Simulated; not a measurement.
LuN: from λ and ω_log to T_c, calculated with an electronic-structure code

Space group Fm-3m (No. 225), 2 atoms in the cell of the first input below: a = 3.324 Å, b = 3.324 Å, c = 3.324 Å, α = 60.00°, β = 60.00°, γ = 60.00°.

The cell was built from a prototype of a structure type listed for this compound, relaxed without spin–orbit coupling to zero pressure (pressure 0.0 GPa with this functional, without spin–orbit coupling). Functional: PBEsol.

Input:

```yaml
crystal:
  lattice:
    - [0.0, 2.3507446546, 2.3507446546]
    - [2.3507446546, 0.0, 2.3507446546]
    - [2.3507446546, 2.3507446546, 0.0]
  atoms:
    - { symbol: Lu, position: [0.5, 0.5, 0.5] }
    - { symbol: "N", position: [0.0, 0.0, 0.0] }
basis:
  ecutwfc: 420
  ecutrho_ratio: 4
kpoints:
  mp_grid: { grid: [12, 12, 12] }
hamiltonian:
  xc: pbesol
scf:
  occupations: { method: methfessel_paxton, width: 0.2 }
output: {}
phonons:
  supercell: [2, 2, 2]
  qpath:
    path:
      - [[0.0, 0.0, 0.0], [0.5, 0.0, 0.5], [0.625, 0.25, 0.625]]
      - [[0.375, 0.375, 0.75], [0.0, 0.0, 0.0], [0.5, 0.5, 0.5], [0.5, 0.25, 0.75], [0.5, 0.0, 0.5]]
    npoints: 6
  electrical_resistivity: { mesh: [24, 24, 24], temperatures: [50, 100, 200, 300, 500] }
  superconductivity: { mesh: [24, 24, 24], eliashberg_equations: false }
```

```bash
dft run input.yaml --threads 8 --pin off --max-ram 15360MiB --backend cpu --events-out ev --progress --plain --runs-dir out
```

Time: 50 s on 8 threads of Arm Neoverse V2, on a shared host, peak memory 1.9 GiB.

On the finest mesh λ = 0.1217, ω_log = 29.861 meV, N(E_F) = 0.041 states per eV, spin and cell. λ by mesh: 24×24×24 0.122, 12×12×12 0.133, 6×6×6 0.083. ω_log by mesh: 29.86, 30.76, 32.06 meV.

Question: What T_c does McMillan's formula in the Allen–Dynes form give for μ* = 0.10?

Answer: T_c = (ω_log/1.2) exp[−1.04(1+λ)/(λ − μ*(1+0.62λ))] = (346.52 K/1.2) × exp(−1.1666/0.0142) = a value under 10^-33 K, that is no superconductivity at this level.

Caveats: few states lie at the Fermi level, as in a semimetal, so the smearing of 0.2 eV and the mesh draw its small Fermi surface poorly; no spin-orbit coupling, which matters for these elements; small supercell, couplings not converged in it; the program warns that its phonon interpolation lacks the long-range dipole term.

The very small T_c reflects a pairing attraction that barely exceeds the Coulomb repulsion: λ = 0.1217 against μ* = 0.10. In this regime the exponential magnifies any small change in λ, so only the absence of phonon-mediated superconductivity is meaningful, not the size of T_c. The coarsest mesh, with λ = 0.083, even leaves no net attraction.

The weak coupling follows from the electron count. Trivalent Lu, with a filled 4f shell, gives its valence electrons to nitrogen, which fills the N 2p bands and leaves the Lu 5d bands nearly empty. Few states then remain at the Fermi level to scatter from phonons. ZrN, with one more valence electron per formula unit, partly fills its metal d bands and does superconduct.

LuN is, however, generally regarded as a semiconductor. The residual N(E_F) is therefore probably an artefact of the semilocal functional, which tends to place the 5d conduction bands too close to the N 2p valence bands. The computed λ thus describes a spurious semimetal and says nothing about the coupling in doped LuN.
